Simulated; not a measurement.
An ordered 4-atom cell of SrTe₂Pb on the rocksalt lattice (P4/mmm), relaxed with r2SCAN, was run in a PAW code under altered settings. All numbers are computed, without spin polarisation but where a row says otherwise.

```xyz
4
Lattice="4.6799 0.0000 0.0000 0.0000 4.6799 0.0000 0.0000 0.0000 6.6492" Properties=species:S:1:pos:R:3 pbc="T T T"
Pb    0.0000    0.0000    0.0000
Te    0.0000    0.0000    3.3246
Sr    2.3400    2.3400    3.3246
Te    2.3400    2.3400    0.0000
```

The base run's other keys:
```yaml
kpoints:
  mp_grid: { grid: [4, 4, 2] }
hamiltonian:
  xc: hse06
scf:
  occupations: { method: fixed }
  n_extra_bands: 5
```

It takes 14 iterations with 2847 plane waves at 420 eV and 12 k points, and leaves a mean stress of +0.32 GPa. The gap over this mesh is 1.573 eV.

Outcomes, with energy and stress as changes against the base:

| setting | outcome | ΔF (meV/atom) | Δ mean stress (GPa) | gap on the mesh (eV) | iterations |
| --- | --- | --- | --- | --- | --- |
| scf.exx.singularity: regularized | converged | 0.0 | 0.0 | 1.574 | 14 |
| scf.occupations: methfessel_paxton 0.05 | converged | 0.0 | 0.0 | 1.573 | 15 |
| scf.n_extra_bands: 5000 | refused | – | – | – | – |

A dash marks a value that wasn't obtained or can't be compared. Stress is positive in compression. The base's mesh is coarse for a hybrid, so its own values aren't converged.

- scf.n_extra_bands: 5000. The program doesn't start. Error: inconsistent input (scf.n_extra_bands, basis.ecutwfc, kpoints): n_bands = 5028 exceeds the smallest per-k basis n_pw = 2838 (k-point 3, counted from 0 among those solved) — raise basis.ecutwfc or lower scf.n_extra_bands

Within 1 meV an atom, 0.1 GPa and 0.005 eV of the base stay: scf.exx.singularity: regularized; scf.occupations: methfessel_paxton 0.05.

Spin-orbit coupling is left out; in compounds of Pb, Bi, Tl or Hg it can lower a gap by up to about 1 eV, split its edges or invert the bands.

The program warns that its thresholds are loose for a hybrid's stress.

The meshes of the hybrids are coarse, so their gaps aren't converged to the digits shown.
